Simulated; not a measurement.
This run works on a generated trial structure, not on a known crystal.

Input and command of a plane-wave DFT calculation:

```yaml
crystal:
  lattice:
    - [3.9807797169, 0.0, 0.0]
    - [0.0, 5.6604066179, 0.0]
    - [0.0, 0.0, 4.5527438382]
  atoms:
    - { symbol: Hg, position: [0.0, 0.0, 0.0] }
    - { symbol: Hg, position: [0.5, 0.5, 0.5] }
    - { symbol: F, position: [0.3754661574, 0.2481171475, 0.0] }
    - { symbol: F, position: [0.6245338426, 0.7518828525, 0.0] }
    - { symbol: F, position: [0.8754661574, 0.2518828525, 0.5] }
    - { symbol: F, position: [0.1245338426, 0.7481171475, 0.5] }
basis:
  ecutwfc: 420
kpoints:
  mp_grid: { grid: [8, 6, 6] }
  band_path:
    path:
      - [[0.0, 0.0, 0.0], [0.5, 0.0, 0.0], [0.5, 0.5, 0.0], [0.0, 0.5, 0.0], [0.0, 0.0, 0.0], [0.0, 0.0, 0.5], [0.5, 0.0, 0.5], [0.5, 0.5, 0.5], [0.0, 0.5, 0.5], [0.0, 0.0, 0.5]]
      - [[0.5, 0.0, 0.0], [0.5, 0.0, 0.5]]
      - [[0.0, 0.5, 0.0], [0.0, 0.5, 0.5]]
      - [[0.5, 0.5, 0.0], [0.5, 0.5, 0.5]]
    npoints: 14
hamiltonian:
  xc: pbesol
scf:
  occupations: { method: gaussian, width: 0.02 }
  n_extra_bands: 15
output:
  forces: true
  stress: true
  eigenvalues: true
  populations: true
  dos: { projected: true, de: 0.02, nscf_kmesh: { grid: [12, 9, 9] } }
  bader: true
  write_density: true
  write_potential: true
  elf: true
  volumetric_format: npy
```

```bash
dft run input.yaml --threads 1 --pin off --max-ram 2560MiB --backend cpu --events-out ev --progress --plain --runs-dir out
```

Processor: Intel(R) Xeon(R) Platinum 8488C (Sapphire Rapids), 1 thread, on a host shared with other jobs.

Question: How long does it run, and how much memory does it take?

Answer: About 110 s, peak memory 0.77 GiB. It solves 49 bands at 80 k points (after reduction by symmetry) with about 2021 plane waves, in 7 SCF iterations.
